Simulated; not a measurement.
A plane-wave DFT run (scalar-relativistic PAW potentials unless the input names others): input and command.

```yaml
crystal:
  lattice:
    - [3.2847213969, 0.0, 0.0]
    - [-1.6423606985, 2.8446521741, 0.0]
    - [0.0, 0.0, 15.8073597376]
  atoms:
    - { symbol: Sc, position: [0.0, 0.0, 0.0] }
    - { symbol: Sc, position: [0.3333333333, 0.6666666667, 0.1652221263] }
    - { symbol: Sc, position: [0.6666666667, 0.3333333333, 0.3347778737] }
    - { symbol: Sc, position: [0.0, 0.0, 0.5] }
    - { symbol: Sc, position: [0.6666666667, 0.3333333333, 0.6652221263] }
    - { symbol: Sc, position: [0.3333333333, 0.6666666667, 0.8347778737] }
basis:
  ecutwfc: 420
kpoints:
  mp_grid: { grid: [0, 21, 6] }
hamiltonian:
  xc: pbe
scf:
  occupations: { method: gaussian, width: 0.1 }
  max_iter: 50
output:
  forces: true
  eigenvalues: true
  stress: true
```

```bash
dft run input.yaml --threads 1 --pin off --max-ram 2560MiB --backend cpu --events-out ev --progress --plain --runs-dir out
```

Will this input run?

The program refuses it, because of a mesh with a zero (kpoints.mp_grid.grid: [21, 21, 6] → [0, 21, 6]). With the sound run's settings it is accepted.

Abridged log:
```
Error: invalid value for `kpoints.mp_grid.grid`: each dimension must be in 1..=255
```